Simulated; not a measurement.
A free-standing 1T monolayer of PtTe₂, relaxed with r2SCAN. In-plane lattice: a = 3.983 Å, b = 3.983 Å, γ = 120.0°; thickness between the outer nuclei 2.79 Å. Around Pt lie 6 Te at 2.69 Å; around Te lie 3 Pt at 2.69 Å.

The questions ask for values computed with a PAW code on this geometry. The cell comes from a prototype generator: it can be a known phase or a hypothetical one. No magnetic order is allowed.

Problem. What gap does PBE give, and where are the band edges?

Solution. PBE gives an indirect gap of 0.71 eV, from Γ to K–Γ (0.30 of the way from K); the least direct gap is 1.12 eV at Γ–M (0.40 of the way from Γ).

Problem. How does the gap change from PBE to r2SCAN (12×12×1)?

Solution. The r2SCAN gap is indirect, 0.86 eV (Γ to K–Γ (0.27 of the way from K)), below the direct gap of 1.29 eV at Γ–M (0.40 of the way from Γ). The gap differs by +0.15 eV from PBE's.

Problem. Estimate the gap with r2SCANh on 6×6×1.

Solution. r2SCANh gives an indirect gap of 1.23 eV, from Γ to K–Γ (0.27 of the way from K); the least direct gap is 1.67 eV at Γ–M (0.40 of the way from Γ). The gap differs by +0.52 eV from PBE's.

Problem. How does the gap change from PBE to HSE06 (6×6×1)?

Solution. With HSE06 the valence top lies at Γ and the conduction bottom at K–Γ (0.27 of the way from K), 1.11 eV higher; the smallest vertical gap, at Γ–M (0.40 of the way from Γ), is 1.56 eV. The gap differs by +0.40 eV from PBE's.

Problem. What does PBE0 give for the gap (6×6×1 mesh)?

Solution. PBE0 gives an indirect gap of 1.72 eV, from Γ to K–Γ (0.27 of the way from K); the least direct gap is 2.14 eV at Γ–M (0.40 of the way from Γ). The gap differs by +1.01 eV from PBE's.

Problem. What do these levels agree on?

Solution. r2SCAN covers 37 % of the step from PBE to HSE06. Among these functionals the gap stays indirect.

Where an edge lies off the special points, it is a point of the mesh or the k point where a search put PBE's edge or least direct gap, reused for the other functionals, whose own edges may lie a little apart; PBE's own value is read along its path and can be a few hundredths of an eV high.

The meshes of the hybrids are coarse, so their gaps aren't converged to the digits shown.

Timing: 11 timed runs behind this (inputs of 3 atoms) took 7 s to 1.9 min of wall time each (median 35 s), on 2 threads of AMD EPYC 7R13 (Zen 3), plus one NVIDIA H100 GPU for 8 of the runs. Of these: PBE band structure, 9.2 s on 2 threads; r2SCAN single point, 17 s on 2 threads; PBE relaxation, 19 s on one NVIDIA H100 GPU, with 2 threads; r2SCANh single point, 51 s on one NVIDIA H100 GPU, with 2 threads; PBE0 single point, 97 s on one NVIDIA H100 GPU, with 2 threads; HSE06 single point, 1.7 min on one NVIDIA H100 GPU, with 2 threads. Each time covers all that its run computed. The hosts were shared, and the program was a development build.
